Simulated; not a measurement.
ThP (rocksalt structure)

The computed numbers are results of r²SCAN, scalar-relativistic (no spin polarisation) in a plane-wave PAW code at 500 eV, 10×10×10 k-mesh, Gaussian smearing of 0.05 eV; PAW files: the program's generated set soft_2.

```cif
data_structure
_symmetry_space_group_name_H-M 'Fm-3m'
_symmetry_Int_Tables_number 225
_cell_length_a 5.8688
_cell_length_b 5.8688
_cell_length_c 5.8688
_cell_angle_alpha 90.000
_cell_angle_beta 90.000
_cell_angle_gamma 90.000
_cell_volume 202.14
loop_
_atom_site_label
_atom_site_type_symbol
_atom_site_symmetry_multiplicity
_atom_site_Wyckoff_symbol
_atom_site_fract_x
_atom_site_fract_y
_atom_site_fract_z
_atom_site_occupancy
Th1 Th 4 b 0.50000 0.00000 0.00000 1
P1 P 4 a 0.00000 0.00000 0.00000 1
```

The start was a prototype's sites filled with these elements; the Crystallography Open Database holds the compound in this structure.

Q: Which orbitals carry the states at the Fermi level, and how many states are there?

A: Within 0.1 eV of it: Th 6d 57 %, Th 5f 34 % (shares among the projected shells). The density of states at the Fermi level is about 1.2 states/eV per cell, averaged over 0.3 eV.

Density of states (tetrahedra, averaged over 0.3 eV; states/eV per cell of 2 atoms; energy in eV from the Fermi level; projections on Löwdin-orthogonalised atomic orbitals, summed over sites):

```
    E  total  P 3p  Th 6d  Th 5f  Th 7s  Th 6p
-5.50   0.05  0.02   0.01   0.00   0.01   0.00
-5.20   0.33  0.16   0.10   0.00   0.05   0.00
-4.90   0.79  0.39   0.22   0.01   0.12   0.01
-4.60   1.29  0.67   0.34   0.03   0.18   0.02
-4.30   1.43  0.77   0.35   0.05   0.18   0.03
-4.00   1.11  0.62   0.26   0.05   0.12   0.03
-3.70   1.85  1.05   0.63   0.05   0.07   0.03
-3.40   2.62  1.52   0.88   0.09   0.04   0.05
-3.10   2.64  1.57   0.79   0.12   0.03   0.09
-2.80   3.71  2.21   1.07   0.17   0.01   0.19
-2.50   3.10  1.87   0.81   0.21   0.01   0.17
-2.20   1.05  0.66   0.19   0.16   0.00   0.04
-1.90   0.07  0.04   0.01   0.01   0.00   0.00
-1.60   0.16  0.05   0.09   0.02   0.00   0.00
-1.30   0.33  0.07   0.20   0.05   0.00   0.00
-1.00   0.47  0.07   0.30   0.08   0.00   0.00
-0.70   0.63  0.08   0.40   0.13   0.00   0.00
-0.40   0.81  0.08   0.49   0.20   0.01   0.00
-0.10   1.18  0.09   0.67   0.35   0.01   0.00
 0.20   1.16  0.08   0.58   0.43   0.02   0.00
 0.50   1.39  0.07   0.68   0.55   0.02   0.00
 0.80   1.50  0.04   0.65   0.70   0.01   0.00
 1.10   1.68  0.04   0.64   0.90   0.01   0.00
```

With 17 valence electrons in the calculation's cell and no magnetic order, the bands, two electrons each, can't all be full or empty: band theory demands a metal. (Only strong correlation, outside this picture, could make a Mott insulator of it.) A formal count (Th⁴⁺, P³⁻) leaves 1 electron a formula unit beyond the anions' closed shells. It goes into the bands above the anion p states, which fits the metal found.

Spin–orbit coupling, which matters for such heavy elements, is left out. Spin polarisation wasn't tried.

The r2SCAN single point behind this (2 atoms in its input) took 9.6 s of wall time on 2 threads (processor not recorded). The program was a development build.
